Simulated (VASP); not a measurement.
Mg2Ge, 3 atoms in the cell. Symmetry: I4/mmm, No. 139, tetragonal system. Conventional cell: a = 4.258 Å, b = 4.258 Å, c = 6.366 Å, α = 90.00°, β = 90.00°, γ = 90.00°. Around Ge (site symmetry 4/mmm) lie 8 Mg at 2.66 Å. Around Mg (site symmetry -4m2) lie 4 Ge at 2.66 Å and 4 Mg at 3.01 Å. The cell was built by a generator and needn't be a form met in nature. The cell isn't the ideal one: biaxial_xy strain -5.4%.

| Item | Value |
| --- | --- |
| Program | VASP 6.6.1 |
| Task | single point |
| Functional | PBE |
| Potentials or basis | VASP PAW PBE potentials, release 64 (Ge_d, Mg) |
| Cutoff | 520 eV |
| k mesh | 8 × 8 × 8 |
| Occupations | fermi-dirac, width 0.02 eV |
| Spin | no spin polarisation |
| Dipole correction | no |
| Further INCAR settings | ALGO = Normal; EDIFF = 1e-07; NBANDS = 16 |

Potentials or basis: VASP PAW PBE potentials, release 64 (Ge_d, Mg).

Command:

```bash
$ cat potpaw_PBE.64/Ge_d/POTCAR potpaw_PBE.64/Mg/POTCAR > POTCAR
$ mpirun -np 1 vasp_std > vasp.out
```

Hardware: 1 thread of Intel(R) Xeon(R) Platinum 8488C (Sapphire Rapids) (shared host).

Problem. Estimate the wall time of this run.

Solution. Wall time 46 s on 1 thread of Intel(R) Xeon(R) Platinum 8488C (Sapphire Rapids), on a shared host, peak memory 0.22 GiB. Counts: scf iterations 13, k points 59.
